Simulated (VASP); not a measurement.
**TiTe2: single point with PBE+D3(BJ)**

Slab: TiTe2, a slab with vacuum.

```xyz
3
Lattice="3.6871 0.0000 0.0000 -1.8435 3.1931 0.0000 0.0000 0.0000 32.0000" Properties=species:S:1:pos:R:3 pbc="T T T"
Ti    0.0000    0.0000   16.0000
Te    0.0000    2.1287   17.7919
Te    0.0000    2.1287   14.2081
```

The cell was built by a generator and needn't be a form met in nature.

* Program: VASP 6.6.1
* Task: single point
* Functional: PBE
* Dispersion: D3(BJ)
* Potentials or basis: VASP PAW PBE potentials, release 64 (Ti_sv, Te)
* Cutoff: 520 eV
* k mesh: 12 × 12 × 1
* Occupations: gaussian, width 0.01 eV
* Spin: no spin polarisation

```json
{
  "Largest force": "0.018 eV/Å",
  "Band gap on the k mesh": "0.06 eV, indirect (least direct gap 0.39 eV)",
  "Dispersion energy per atom": "-0.354 eV"
}
```

Forces in eV/Å, atoms in the order of the input:
```
Ti   0.000  0.000  0.000
Te   0.000  0.000  0.018
Te   0.000  0.000 -0.018
```

Levels at points of the mesh, in eV from the valence-band top:
```
           k point  band 9  band 10  band 11  band 12  band 13  band 14  band 15  band 16
(0.00, 0.00, 0.00)   -0.74    -0.74     0.00     0.00     0.76     2.88     2.88     3.03
(0.50, 0.00, 0.00)   -2.65    -1.30    -0.80    -0.32     0.07     1.67     1.98     3.12
```

It took 5.4 min on 1 thread of Intel(R) Xeon(R) Platinum 8488C (Sapphire Rapids), on a shared host, peak memory 0.53 GiB.

Caveat: spin-orbit coupling is left out, which moves the levels of the heavy elements.
